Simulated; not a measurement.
BeTe5: relaxation step by step

Recipe of this trial structure of BeTe5: random cell by space group and Wyckoff sites (P-3m1, No. 164). The dimensions are guesses.

```yaml
crystal:
  lattice:
    - [6.28896, 0.00000, 0.00000]
    - [-3.14448, 5.44640, 0.00000]
    - [0.00000, 0.00000, 5.75480]
  atoms:
    - { symbol: Be, position: [0.00000, 0.00000, 0.50000] }
    - { symbol: Te, position: [0.50000, 0.00000, 0.50000] }
    - { symbol: Te, position: [0.00000, 0.50000, 0.50000] }
    - { symbol: Te, position: [0.50000, 0.50000, 0.50000] }
    - { symbol: Te, position: [0.33333, 0.66667, 0.01750] }
    - { symbol: Te, position: [0.66667, 0.33333, 0.98250] }
```

The calculation used an electronic-structure code, DFT PBE, scalar-relativistic, plane waves, PAW. Cutoff 420 eV, Gaussian smearing, Γ-centred meshes. Cell and atoms relax first on a coarse mesh and then on a finer one. In between, the cell is made exact in the group found at 0.06 Å. In metals the finer mesh still leaves noise of several meV/atom or more. The steps can't lower the symmetry of their start. No spin polarisation.

Steps on the 3×3×4 mesh (6 atoms, 9 steps). The free energy counts from the last step; the plane-wave basis is renewed at times, which shifts energy and pressure.

```csv
step,ΔF (meV/atom),V (Å³/atom),P (GPa),largest force component (eV/Å)
1,208.2,32.85,0.58,0.993
2,77.1,33.61,-0.14,0.940
3,51.8,33.53,1.96,0.243
4,35.2,35.36,0.21,0.108
5,19.0,37.30,-0.42,0.083
6,6.2,38.15,-0.10,0.003
7,2.1,39.54,0.02,0.100
8,1.5,39.82,-0.07,0.001
9,0.0,39.82,-0.01,0.002
```

The relaxed structure, after a last relaxation on the converged mesh:

```cif
data_structure
_symmetry_space_group_name_H-M 'P-3m1'
_symmetry_Int_Tables_number 164
_cell_length_a 6.3642
_cell_length_b 6.3642
_cell_length_c 6.8274
_cell_angle_alpha 90.000
_cell_angle_beta 90.000
_cell_angle_gamma 120.000
_cell_volume 239.48
loop_
_atom_site_label
_atom_site_type_symbol
_atom_site_symmetry_multiplicity
_atom_site_Wyckoff_symbol
_atom_site_fract_x
_atom_site_fract_y
_atom_site_fract_z
_atom_site_occupancy
Be1 Be 1 b 0.00000 0.00000 0.50000 1
Te1 Te 3 f 0.50000 0.00000 0.50000 1
Te2 Te 2 d 0.33333 0.66667 0.14944 1
```

The symmetry stays P-3m1 (No. 164). The volume per atom grows by 21.5 %, from 32.9 to 39.9 Å³. The shortest distance goes from 3.14 Å (Be–Te and Te–Te) to 3.02 Å (Te–Te). The ratio c/a of the conventional cell changes by a factor of 1.17. The energy falls by about 0.25 eV/atom (the start's value is from the coarse mesh). The end is written in a standard setting, so origin, axes and order of atoms can differ from the start's. Be is surrounded by 6 Te at 3.18 Å; around Te on a site of symmetry 2/m lie 6 Te at 3.02–3.18 Å and 2 Be at 3.18 Å; around Te on a site of symmetry 3m lie 3 Te at 3.02 Å.

- Volume per atom: 39.9 Å³
- Density: 4.5 g/cm³
- Energy over the elements: +0.61 eV/atom
- Gap on the 6×6×6 mesh of the 6-atom cell: 0 eV (a metal)

Formation energies are uncorrected and refer to the elements' standard structures at the same level.

The last run used Gaussian smearing of 0.10 eV. No dispersion correction is applied, so the spacing and binding between layers, chains or molecules are poorly described. Spin–orbit coupling, which can matter for Te, is left out. The reference form of Te is held partly by dispersion forces, which this level lacks. Symmetry constrained the relaxation, so the result can be a saddle point. In all, the 3 runs took 7.2 min on 1 thread of Intel(R) Xeon(R) Processor @ 2.50GHz (Skylake/Cascade Lake), with other jobs on the host. Another cell of BeTe5 relaxed alike, in P-62m, lies 0.35 eV/atom lower, so this cell isn't the stable form at this level.
